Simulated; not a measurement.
This log comes from an electronic-structure code, run on ScAlN2, ordered on the wurtzite lattice (P3m1) with 8 atoms a cell. It starts from the PBE minimum.

Starting structure:
```xyz
8
Lattice="3.3217 0.0000 0.0000 -1.6608 2.8767 0.0000 0.0000 0.0000 10.4976" Properties=species:S:1:pos:R:3 pbc="T T T"
Al    0.0000    1.9178    0.1122
Sc    0.0000    1.9178    5.0791
Al    1.6608    0.9589    2.5136
Sc    1.6608    0.9589    7.9299
N     0.0000    1.9178    2.0202
N     0.0000    1.9178    7.2159
N     1.6608    0.9589    4.4080
N     1.6608    0.9589   10.0873
```

What the program printed (shortened):
```
Functional definition: r2SCAN
Crystal: 8 atoms, lattice volume = 100.308 Å³
Basis set: ecut = 500 eV, 2499 PW (Γ)
Bands: 32, of which v1, the nominal top of the filled ones, is band 24 counted from 1 (23 counted from 0)
Symmetry: 6 space group operations
Space group: P3m1 (ITA 156)
k-points: 38 of 288 (time reversal used)
preconditioner: auto → Resta (q_TF=auto, 2.413 Å⁻¹)  ε∞=4.9  [insulator: Δε(μ)=3.850 eV  σ=0.020 eV  ℏωp=21.0 eV]
SCF 1 converged in 8 iterations: F = -6914.598328 eV  dr2 = 4.98e-8
relax step 1: F+E_penalty+E_count = -6914.59832846 eV  max|allowed force component| = 1.123e-1 eV/Å  Δτ_max = 0.0000 Å  P = -2.727 GPa  Ω = 100.308 Å³
SCF 2 converged in 6 iterations: F = -6914.611630 eV  dr2 = 2.77e-7
relax step 2: F+E_penalty+E_count = -6914.61162994 eV  max|allowed force component| = 1.058e-1 eV/Å  Δτ_max = 0.0019 Å  P = -0.839 GPa  Ω = 99.181 Å³
SCF 3 converged in 5 iterations: F = -6914.613819 eV  dr2 = 5.69e-7
relax step 3: F+E_penalty+E_count = -6914.61381902 eV  max|allowed force component| = 1.564e-2 eV/Å  Δτ_max = 0.0076 Å  P = +0.025 GPa  Ω = 98.683 Å³
SCF 4 converged in 5 iterations: F = -6914.613823 eV  dr2 = 3.89e-9
relax step 4: F+E_penalty+E_count = -6914.61382278 eV  max|allowed force component| = 5.047e-3 eV/Å  Δτ_max = 0.0008 Å  P = +0.004 GPa  Ω = 98.700 Å³
SCF 5 converged in 4 iterations: F = -6914.613823 eV  dr2 = 1.37e-9
relax step 5: F+E_penalty+E_count = -6914.61382299 eV  max|allowed force component| = 1.628e-3 eV/Å  Δτ_max = 0.0002 Å  P = -0.001 GPa  Ω = 98.703 Å³
SCF 6 converged in 5 iterations: F = -6914.613220 eV  dr2 = 6.55e-11
relax step 6: F+E_penalty+E_count = -6914.61321979 eV  max|allowed force component| = 1.639e-3 eV/Å  Δτ_max = 0.0000 Å  P = -0.002 GPa  Ω = 98.703 Å³  (SCF on a basis re-selected at this cell)
SCF converged after 5 iterations
Free energy (F): -6914.613220 eV
Fermi energy:    9.337600 eV
--- Forces (eV/Å), atoms counted from 1 ---
  atom   1  Al      0.00000      0.00000      0.00075
  atom   2  Sc      0.00000      0.00000      0.00163
  atom   3  Al      0.00000      0.00000      0.00053
  atom   4  Sc      0.00000      0.00000      0.00166
  atom   5  N       0.00000      0.00000    -0.00055
  atom   6  N       0.00000      0.00000    -0.00147
  atom   7  N       0.00000      0.00000    -0.00103
  atom   8  N       0.00000      0.00000    -0.00132
--- Stress (GPa, compression-positive) ---
        0.000368       0.000000       0.000000
        0.000000       0.000368       0.000000
        0.000000       0.000000      -0.005630
  P = ⅓ Tr σ = -0.0016 GPa (-0.016 kbar)
--- Relaxed structure (5 steps of the walk, 5 accepted, 1 SCFs on fresh bases) ---
  F+E_penalty+E_count = -6914.61321979 eV   max|allowed force component| = 1.639e-3 eV/Å
  cell:  # Å, volume = 98.7032 Å³
    - [3.303817, 0.000000, 0.000000]
    - [-1.651908, 2.861189, 0.000000]
    - [0.000000, 0.000000, 10.441644]
  atoms:
    - { symbol: Al, position: [0.333333, 0.666667, 0.011302] }
    - { symbol: Sc, position: [0.333333, 0.666667, 0.483214] }
    - { symbol: Al, position: [0.666667, 0.333333, 0.239228] }
    - { symbol: Sc, position: [0.666667, 0.333333, 0.755662] }
    - { symbol: N, position: [0.333333, 0.666667, 0.192540] }
    - { symbol: N, position: [0.333333, 0.666667, 0.687218] }
    - { symbol: N, position: [0.666667, 0.333333, 0.419057] }
    - { symbol: N, position: [0.666667, 0.333333, 0.961779] }
```

Question: Which of these blocks stood in the input: relax, gw, phonons, dielectric, magnetization (spin_orbit)?

Answer: relax. The relax steps with a changing cell volume need the relax block with cell.

Question: Which k mesh was typed?

Answer: 12×12×2, Γ-centred. Other answers can fit too; this one was computed.

Question: How were the bands filled?

Answer: With smearing of width σ = 0.02 eV (Fermi-Dirac in this run).

Command: `dft run input.yaml --threads 4 --pin off --max-ram 6451MiB --backend cpu --events-out ev --progress --plain --runs-dir out`. It took 28 s on 4 threads of Arm Neoverse V2, on a shared host; peak host memory 0.61 GiB.

Simulation only: spin-unpolarised, and no claim that this is the phase found in nature.
